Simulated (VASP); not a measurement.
Crystal: MgZn2O3.

```xyz
6
Lattice="3.2600 0.0000 0.0000 -1.6300 2.8232 0.0000 0.0000 0.0000 7.8000" Properties=species:S:1:pos:R:3 pbc="T T T"
Mg    0.0000    0.0000    0.0000
Zn    1.6300    0.9411    5.2000
Zn    0.0000    1.8822    2.6000
O     1.6300    0.9411    7.1500
O     0.0000    1.8822    4.5500
O     0.0000    0.0000    1.9500
```

The cell was built by a generator and needn't be a form met in nature.

| Quantity | Value |
| --- | --- |
| Program | VASP 6.6.1 |
| Task | relaxation of cell and atoms |
| Functional | PBE |
| Potentials or basis | VASP PAW PBE potentials, release 64 (Mg, Zn, O) |
| Cutoff | 520 eV |
| k mesh | 5 × 5 × 2 |
| Occupations | gaussian, width 0.15 eV |
| Spin | no spin polarisation |

At the start: pressure 4.3 GPa; volume 11.96 Å³/atom.

Task: How do energy, volume and symmetry change on relaxing?

Result: Over 9 steps the energy falls by 8.8 meV/atom and the volume is 12.30 Å³/atom (+2.8 %); space group P3m1 (No. 156, to 0.05 Å).

The path:
| step | energy change (eV) | largest force (eV/Å) | pressure (GPa) | volume (Å³) |
| --- | --- | --- | --- | --- |
| 1 | 0.0000 | 0.6282 | 4.32 | 71.79 |
| 2 | -0.0394 | 0.2389 | -2.20 | 75.18 |
| 3 | -0.0484 | 0.1685 | 0.16 | 74.08 |
| 4 | -0.0482 | 0.1707 | -1.36 | 74.25 |
| 5 | -0.0484 | 0.1770 | -0.40 | 74.13 |
| 6 | -0.0513 | 0.1212 | -0.20 | 73.98 |
| 7 | -0.0524 | 0.0960 | 0.12 | 73.80 |
| 8 | -0.0524 | 0.0967 | 0.02 | 73.82 |
| 9 | -0.0530 | 0.0331 | 0.11 | 73.79 |

Final structure:
```cif
data_structure
_symmetry_space_group_name_H-M 'P 1'
_symmetry_Int_Tables_number 1
_cell_length_a 3.2733
_cell_length_b 3.2733
_cell_length_c 7.9524
_cell_angle_alpha 90.000
_cell_angle_beta 90.000
_cell_angle_gamma 120.000
_cell_volume 73.79
loop_
_atom_site_label
_atom_site_type_symbol
_atom_site_fract_x
_atom_site_fract_y
_atom_site_fract_z
_atom_site_occupancy
Mg1 Mg 0.00000 0.00000 0.99682 1
Zn1 Zn 0.66667 0.33333 0.66877 1
Zn2 Zn 0.33333 0.66667 0.33263 1
O1 O 0.66667 0.33333 0.92040 1
O2 O 0.33333 0.66667 0.58446 1
O3 O 0.00000 0.00000 0.24692 1
```

Caveat: the k mesh is coarse (spacing up to 0.45 Å⁻¹), so the values aren't converged.

Timing: the PBE cell relaxation behind this (6 atoms in its input) needed 39 s of wall time on one MPI rank of Intel Xeon Platinum 8488C (Sapphire Rapids). The command was `mpirun -np 1 vasp_std > vasp.out`. The host was shared, so the time is rough.
